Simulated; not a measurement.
All numbers below come from DFT PBE, scalar-relativistic, plane waves, PAW. Settings: cutoff 420 eV, Γ-centred meshes spaced at most about 0.3 Å⁻¹, and about 0.25 Å⁻¹ or finer for metals (2π included), Gaussian smearing. No spin polarisation.

These are static total energies at zero pressure.

Two forms of La3YO2 were relaxed alike.

A.

```
CELL_PARAMETERS angstrom
5.93628 0.00000 0.00000
0.00000 3.69032 0.00000
-0.28718 0.00000 6.26225
ATOMIC_POSITIONS crystal
La 0.23197 0.50000 0.19315
La 0.26573 0.00000 0.69476
La 0.73945 0.00000 0.30685
Y 0.76602 0.50000 0.80764
O 0.51236 0.50000 0.51216
O 0.98446 0.00000 0.98544
```

B.

```
CELL_PARAMETERS angstrom
3.70835 0.00000 0.00000
-1.85417 3.21152 0.00000
0.00000 0.00000 12.19459
ATOMIC_POSITIONS crystal
La 0.66667 0.33333 0.74141
La 0.33333 0.66667 0.25859
La 0.00000 0.00000 0.50000
Y 0.00000 0.00000 0.00000
O 0.66667 0.33333 0.38521
O 0.33333 0.66667 0.61479
```

Task: Which is lower in energy, and by how much?

Result: They are level within the accuracy (5 meV/atom apart, with A the lower in these runs). A has space group Pm (No. 6), 22.9 Å³/atom and no gap on its mesh; B has space group P-3m1 (No. 164), 24.2 Å³/atom and no gap. Counting O atoms around La and Y (those within 1.25 times the shortest such distance or 1.15 times the sum of covalent radii, 1.27 where that leaves under three; a plus sign parts nearer from farther groups; the shortest distance is added where it exceeds 1.18 times the sum of covalent radii; a slash parts the counts of unlike sites), A has La 3, Y 3 and B has La 3/6, Y 6+6 from 5.2 Å. Both come from invented guesses. The lowest form computed isn't among them: it has space group R-3m (No. 166), 27.4 Å³/atom and lies 49 meV/atom below the best shown.

For metals, differences of a few meV/atom aren't resolved. Cells relaxed within their symmetry can be saddle points. Some structure types and database cells were kept out of the candidates from the start, so a known form may be missing.
